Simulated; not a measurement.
An input:

```yaml
crystal:
  lattice:
    - [-1.6128379902, 1.6128379902, 1.6128379902]
    - [1.6128379902, -1.6128379902, 1.6128379902]
    - [1.6128379902, 1.6128379902, -1.6128379902]
  atoms:
    - { symbol: Ag, position: [0.0, 0.0, 0.0] }
hamiltonian:
  xc: pbesol
  pseudopotentials:
    kind: paw
    paw:
      Ag: "pseudopotentials/Ag.paw"
basis:
  ecutwfc: 420
  fft_grid_basis: typed
kpoints:
  mp_grid: { grid: [22, 22, 22], shift: [0, 0, 0] }
magnetization:
  spin_polarized: false
scf:
  occupations: { method: fermi_dirac, width: 0.1 }
output:
  write_density: true
  write_potential: true
  elf: true
  volumetric_format: npy
```

Terminal output

```
Warning: the record states the generating functional pbe (its physics header spells it `PBE`), which answers neither for hamiltonian.xc's functional nor for the pbesol family's — results may be inconsistent (PPs are generated against a specific XC)
Engine: dft, aarch64-unknown-linux-gnu
Pseudopotentials: kind: paw
Pseudopotential: Ag, paw, valence charge 19, recommended cutoff 420 eV (normal) 
Functional definition: PBEsol
  exchange = pbesol_x
  correlation = pbesol_c
Crystal: 1 atoms, lattice volume = 16.782 Å³
Basis set: ecut = 420 eV, 321 PW (Γ)
Bands: 14, of which v1, the nominal top of the filled ones, is band 10 counted from 1 (9 counted from 0)
Symmetry: 48 space group operations
Space group: Im-3m (ITA 229), of the structure as read, at distance tolerance 2.6e-5 Å
k-points: 328 of 10648
Non-local potential: Ag, projectors of the file, l = 0: 3, l = 1: 2, l = 2: 2, l = 3: 1
PAW form: soft (Blöchl's): semilocal exchange-correlation on the pseudo side does not see the compensation charge
PAW frozen core: Ag, regenerated for the run's functional, and the local potential with it (the file was generated under x = pbe(κ = 0.804, μ = 0.2195149727645171), c = pbe(β = 0.06672455060314922))
PAW one-centre angular grid: Ag, 590 points (default); XC on 64 Gauss nodes
Initial density: superposition of atomic densities (neutral atoms: chi_scale 0, normalization atom), corrected by the library's trained network
Initial wavefunctions: pseudopotential atomic-orbital guess
Functional: x = pbesol(κ = 0.804, μ = 0.12345679012345678), c = pbesol(β = 0.046)
SCF iter   1: F=—  HF=-7522.219352 eV  |F-HF|=—  |Δ(HF+E_count)|=         —  Δρ=1.06e-2  dr2=1.73e-2  ethr=1.77e-3  ⟨swp⟩=4.5  Hψ=22530  notcnv=0
SCF iter   2: F=—  HF=-7522.214568 eV  |F-HF|=—  |Δ(HF+E_count)|=   4.78e-3  Δρ=2.82e-3  dr2=1.24e-3  ethr=9.13e-5  ⟨swp⟩=1.7  Hψ=7997  notcnv=0
SCF iter   3: F=—  HF=-7522.214229 eV  |F-HF|=—  |Δ(HF+E_count)|=   3.39e-4  Δρ=1.08e-3  dr2=9.56e-5  ethr=6.51e-6  ⟨swp⟩=2.1  Hψ=6250  notcnv=0  defer=3
SCF iter   4: F=—  HF=-7522.214205 eV  |F-HF|=—  |Δ(HF+E_count)|=   2.42e-5  Δρ=1.32e-4  dr2=1.30e-6  ethr=5.03e-7  ⟨swp⟩=2.1  Hψ=7529  notcnv=0  defer=3
iter 5 did not close the SCF: its close was put off for the readings that it lacked (scf_convergence_deferred on its scf_iter line)
SCF iter   5: F=-7522.214205 eV  HF=-7522.214205 eV  |F-HF|=4.82e-9  |Δ(HF+E_count)|=   2.53e-7  Δρ=2.35e-5  dr2=7.26e-8  ethr=6.84e-9  ⟨swp⟩=2.0  Hψ=7639  notcnv=0  defer=3
SCF iter   6: F=-7522.214205 eV  HF=-7522.214205 eV  |F-HF|=2.06e-10  |Δ(HF+E_count)|=   1.19e-8  Δρ=3.12e-6  dr2=8.33e-10  ethr=3.82e-10  ⟨swp⟩=1.6  Hψ=13033  notcnv=0
SCF 1 converged in 6 iterations: F = -7522.214205 eV  dr2 = 8.33e-10
SCF converged after 6 iterations
Free energy (F): -7522.214205 eV
Harris-Foulkes:  -7522.214205 eV  (|F-HF|=2.06e-10)
Internal energy: -7522.202810 eV  (E = F + TS)
E sigma→0 (E₀):  -7522.208508 eV
Entropy (-TS):   -0.011395 eV (-11.395 meV/atom)
Fermi energy:    17.541831 eV
--- Per-component energies (eV) ---
  E_band       = -230.623302
  E_kinetic    = 527.462213
  E_local      = -2168.680237  (includes V_loc(G=0)·N_el)
  E_nonlocal   = 82.473758
  E_hartree    = 986.858309
  E_xc         = -183.791200
  E_vxc        = -234.514288  (∫ρ·V_xc dr)
  E_paw        = -3834.482635  (= ΣΔE_a)
  E_vpaw       = -411.082308  (= ΣTr[D̂ρ^β])
  E_aug_tail   = 0.000283  (compensation charges beyond the density's cutoff)
  E_ewald      = -2932.366041
  E_core_change = 0.322739  (= ΣΔE_core)
  E_smearing   = -0.011395  (= −TS)
  E_closure    = 0.000000  (closes the sum)
  Σ components = -7522.214205   (vs F -7522.214205, Δ=0.00e0)
--- Band table (eV; the first three rows and the last of 328) ---
  k-point 0: bands = ["-74.3600", "-37.7640", "-37.7640", "-37.7640", "9.5776", "12.6017", "12.6017", "12.6017", "13.9930", "13.9930", "35.3492", "35.3492", "35.3492", "41.9757"]
  k-point 1: bands = ["-74.3596", "-37.7677", "-37.7653", "-37.7639", "9.6474", "12.5838", "12.6043", "12.6426", "13.9728", "13.9942", "35.2053", "35.3385", "35.4026", "40.7327"]
  k-point 2: bands = ["-74.3583", "-37.7785", "-37.7692", "-37.7638", "9.8523", "12.5320", "12.6121", "12.7633", "13.9196", "13.9982", "34.7064", "35.2504", "35.5564", "39.7423"]
  k-point 327: bands = ["-74.3226", "-37.9024", "-37.9024", "-37.9024", "11.0937", "11.0937", "14.7909", "14.7909", "14.7909", "24.4275", "24.4275", "24.4275", "30.5869", "31.1806"]
```

The run behind this took 2.5 s of wall time on 2 threads (processor not recorded). The program was a development build.
